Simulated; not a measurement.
# Phonons of RbCl in the CsCl-type structure

The computed numbers are results of PBEsol, scalar-relativistic (no spin polarisation) in a plane-wave PAW code at 420 eV, Gaussian smearing of 0.05 eV; PAW files: the program's generated set soft_2.

```
CELL_PARAMETERS angstrom
3.88571 0.00000 0.00000
0.00000 3.88571 0.00000
0.00000 0.00000 3.88571
ATOMIC_POSITIONS crystal
Rb 0.00000 0.00000 0.00000
Cl 0.50000 0.50000 0.50000
```

The compound is reported in the structure type of the start.

Force constants come from finite displacements in a 2×2×2 supercell (the unit cell's 6×6×6 k-mesh, folded to it); the long-range dipole term is included. Points in reciprocal vectors of this cell: Γ = (0.000, 0.000, 0.000), X = (0.000, 0.500, 0.000), M = (0.500, 0.500, 0.000), R = (0.500, 0.500, 0.500).

Frequencies at the named points (cm⁻¹, imaginary ones negative):
```tsv
point	ω (cm⁻¹)
Γ	0 0 0 100 100 169
X	50 50 86 86 106 155
M	45 77 77 77 131 131
R	78 78 78 128 128 128
```

(1) Is the structure dynamically stable along this path, and where does the spectrum end?

(2) What does the harmonic approximation give for the vibrational free energy, entropy and heat capacity?

Answers:

(1) Yes: no branch is imaginary beyond numerical noise. The highest frequency is 169 cm⁻¹, at Γ. Points that don't fit the supercell are interpolated.

(2) Zero-point energy 16.8 meV/atom.
```json
{"T (K)": "100", "F_vib (meV/atom)": "6.9", "S (J/K per mole of atoms)": "22.1", "C_V (J/K per mole of atoms)": "21.5"}
{"T (K)": "200", "F_vib (meV/atom)": "-25.1", "S (J/K per mole of atoms)": "38.0", "C_V (J/K per mole of atoms)": "24.0"}
{"T (K)": "300", "F_vib (meV/atom)": "-69.9", "S (J/K per mole of atoms)": "47.9", "C_V (J/K per mole of atoms)": "24.5"}
{"T (K)": "400", "F_vib (meV/atom)": "-123.3", "S (J/K per mole of atoms)": "54.9", "C_V (J/K per mole of atoms)": "24.7"}
{"T (K)": "500", "F_vib (meV/atom)": "-183.2", "S (J/K per mole of atoms)": "60.5", "C_V (J/K per mole of atoms)": "24.8"}
{"T (K)": "600", "F_vib (meV/atom)": "-248.3", "S (J/K per mole of atoms)": "65.0", "C_V (J/K per mole of atoms)": "24.8"}
{"T (K)": "700", "F_vib (meV/atom)": "-317.7", "S (J/K per mole of atoms)": "68.8", "C_V (J/K per mole of atoms)": "24.9"}
{"T (K)": "800", "F_vib (meV/atom)": "-390.8", "S (J/K per mole of atoms)": "72.1", "C_V (J/K per mole of atoms)": "24.9"}
{"T (K)": "900", "F_vib (meV/atom)": "-467.1", "S (J/K per mole of atoms)": "75.1", "C_V (J/K per mole of atoms)": "24.9"}
{"T (K)": "1000", "F_vib (meV/atom)": "-546.2", "S (J/K per mole of atoms)": "77.7", "C_V (J/K per mole of atoms)": "24.9"}
```

The highest mode, 169 cm⁻¹, is worth 240 K. At 300 K the heat capacity has reached 98 % of the classical limit 3R = 24.9 J/K per mole of atoms, since all modes lie under k_BT.

Run time: 14 s on 4 threads of Arm Neoverse V1, with other jobs on the host, peak memory 1.1 GiB.

